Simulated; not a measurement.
**CsHg₂, a known structure type with other elements, at an estimated volume**

```
CELL_PARAMETERS angstrom
2.57980 4.46835 0.00000
-2.57980 4.46835 0.00000
0.00000 0.00000 8.01773
ATOMIC_POSITIONS crystal
Hg 0.33330 0.33340 0.04000
Hg 0.66660 0.66670 0.54000
Hg 0.33330 0.33340 0.46000
Hg 0.66670 0.66670 0.96000
Cs 0.00000 0.00000 0.25000
Cs 0.00000 0.00000 0.75000
```

Method: PBE, no spin polarisation; PAW, plane waves to 420 eV, 8×8×4 Γ-centred mesh, fermi-dirac occupations (width 0.0245 eV), atoms fixed.

**Contacts.** Hg–Hg at 3.05 Å: least valence density 0.22 e/Å³ and ELF 0.20 there. Hg–Cs at 3.42 Å: least valence density 0.11 e/Å³ and ELF 0.09 there. Cs–Cs at 4.01 Å: least valence density 0.04 e/Å³ and ELF 0.02 there, so no covalent bond. These are pseudo-fields; inside the PAW spheres they differ from the all-electron ones.
**Formation energy.** -0.04 eV an atom against the elements' usual phases (free molecules for gases, crystals otherwise, with no correction for O₂ or N₂), too near zero to call. Relaxing would lower it.
**Forces.** The largest is on Hg1 (and as large on other atoms): 0.38 eV/Å, components (0.00, 0.00, -0.38). It makes 78° with the line to a nearest neighbour, Hg4 at 3.05 Å.
**At the Fermi level.** It is a metal, with about 4.7 states/eV a cell as the mean within 0.25 eV of the Fermi level.

Origin: a known structure type with other elements, at an estimated volume, so it need not be a known compound.

The run behind this (6 atoms in its input) took 89 s on one thread (processor not recorded). The program was a development build.
